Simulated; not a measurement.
Method: DFT PBE, scalar-relativistic, plane waves, PAW. Settings: cutoff 420 eV, Γ-centred meshes spaced at most about 0.3 Å⁻¹, and about 0.25 Å⁻¹ or finer for metals (2π included), Gaussian smearing. No spin polarisation.

These are static total energies at zero pressure.

Compare these two cells of Al₂H, each relaxed at this level.

1.

```xyz
6
Lattice="4.6766 0.0000 0.0000 0.0000 5.2875 0.0000 0.0000 0.0000 2.9048" Properties=species:S:1:pos:R:3 pbc="T T T"
Al    1.0480    3.5429    0.0000
Al    3.6286    1.7446    0.0000
Al    1.2903    0.8991    1.4524
Al    3.3863    4.3884    1.4524
H     0.0000    0.0000    0.0000
H     2.3383    2.6438    1.4524
```

2.

```xyz
3
Lattice="1.4433 0.8333 4.9204 -1.4433 0.8333 4.9204 0.0000 -1.6666 4.9204" Properties=species:S:1:pos:R:3 pbc="T T T"
Al    0.0000    0.0000    3.6275
Al    0.0000    0.0000   11.1336
H     0.0000    0.0000    0.0000
```

Question: Which would you expect to be lower, and how large is the difference?

Answer: Cell 1 is lower, by 7 meV/atom. Cell 1 has the anti-CaCl2 type, space group Pnnm (No. 58), 12.0 Å³/atom and no gap on its mesh; cell 2 has the anti-cadmium chloride type, space group R-3m (No. 166), 11.8 Å³/atom and no gap. Even the lower one lies +0.26 eV/atom against the reference forms of the elements (uncorrected), so neither is stable at this level. In cell 1, around Al lie 3 H at 2.04–2.14 Å; around H lie 6 Al at 2.04–2.14 Å. In cell 2, Al has 3 H at 2.11 Å; H is surrounded by 6 Al at 2.11 Å. Both come from invented guesses. Shaken at random and relaxed again, cell 1 falls into a cell with space group Pmmn (No. 59), 62 meV/atom lower and the lowest form computed, so it is a saddle point or a shallow minimum.

For metals, differences of a few meV/atom aren't resolved. With hydrogen, zero-point motion can shift such differences by 10 meV/atom or more. Cells without such a test can be saddle points. Some structure types and database cells were kept out of the candidates from the start, so a known form may be missing.
